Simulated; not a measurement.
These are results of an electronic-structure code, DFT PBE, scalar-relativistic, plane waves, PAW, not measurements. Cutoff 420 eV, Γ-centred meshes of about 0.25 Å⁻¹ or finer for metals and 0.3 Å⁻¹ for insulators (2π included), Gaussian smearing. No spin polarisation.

These are static total energies at zero pressure.

Compare these two cells of Ca₂TaO₄, each relaxed at this level.

A.

```
CELL_PARAMETERS angstrom
-3.04953 3.39026 4.85107
3.04953 -3.39026 4.85107
3.04953 3.39026 -4.85107
ATOMIC_POSITIONS crystal
Ca 0.37136 0.12136 0.25000
Ca 0.00000 0.50000 0.50000
Ca 0.50000 0.50000 0.00000
Ca 0.62864 0.87864 0.75000
Ta 0.00000 0.50000 0.00000
Ta 0.00000 0.00000 0.50000
O 0.78330 0.25873 0.52457
O 0.23415 0.25873 0.97543
O 0.20546 0.70312 0.99766
O 0.20546 0.20780 0.50234
O 0.21670 0.74127 0.47543
O 0.76585 0.74127 0.02457
O 0.79454 0.29688 0.00234
O 0.79454 0.79220 0.49766
```

B.

```
CELL_PARAMETERS angstrom
-2.00483 2.00483 6.00028
2.00483 -2.00483 6.00028
2.00483 2.00483 -6.00028
ATOMIC_POSITIONS crystal
Ca 0.35324 0.35324 0.00000
Ca 0.64676 0.64676 0.00000
Ta 0.00000 0.00000 0.00000
O 0.16993 0.16993 0.00000
O 0.83007 0.83007 0.00000
O 0.50000 0.00000 0.50000
O 0.00000 0.50000 0.50000
```

**Question.** Which is lower in energy, and by how much?

**Answer.** A is lower, by 42 meV/atom. A has space group Imma (No. 74), 14.3 Å³/atom and no gap on its mesh; B has space group I4/mmm (No. 139), 13.8 Å³/atom and no gap. Counting O atoms around Ca and Ta (those within 1.25 times the shortest such distance or 1.15 times the sum of covalent radii; a plus sign parts nearer from farther groups; a slash parts the counts of unlike sites), A has Ca 4/6, Ta 6 and B has Ca 1+4, Ta 6. The lower one is the more open, so pressure narrows the difference. In A, Ca on a site of symmetry mm2 has 4 O at 2.23–2.29 Å; around Ta lie 2 O at 1.99 Å, 4 O at 2.16 Å, 2 Ta at 3.05 Å and 4 Ca at 3.33 Å; around O on its first site lie 2 Ta at 2.16 Å and 2 Ca at 2.29–2.35 Å; 2 more sites not described. In B, around Ca lie 1 O at 2.20 Å, 4 O at 2.67 Å, 4 O at 2.85 Å and 4 Ta at 3.34 Å; around Ta lie 6 O at 2.00–2.04 Å and 8 Ca at 3.34 Å; around O on a site of symmetry 4mm lie 1 Ta at 2.04 Å and 1 Ca at 2.20 Å; 1 more site not described. Both come from trial cells of a structure search.

These runs have no spin–orbit coupling, which can matter for Ta. In I4/mmm an odd number of electrons in the primitive cell allows no gap without spin; a larger cell or a magnetic state could open one. Trial moments fell under 0.15 μB along the way in Imma and I4/mmm; another start might hold them. Cells relaxed within their symmetry can be saddle points.

Wall times with 7 to 14 atoms in the input, where recorded: PBE single point (4 runs), 22 s to 1.8 min each; PBE cell relaxation (2 runs), 3.7 to 13 min each. They ran on one thread of Intel Xeon at 2.7 GHz. Launch command: `dft run input.yaml --threads 1 --pin off --max-ram 2560MiB --backend cpu --events-out ev --progress --plain --runs-dir out`. Each time covers all that its run computed. The hosts were shared, and the program was a development build.
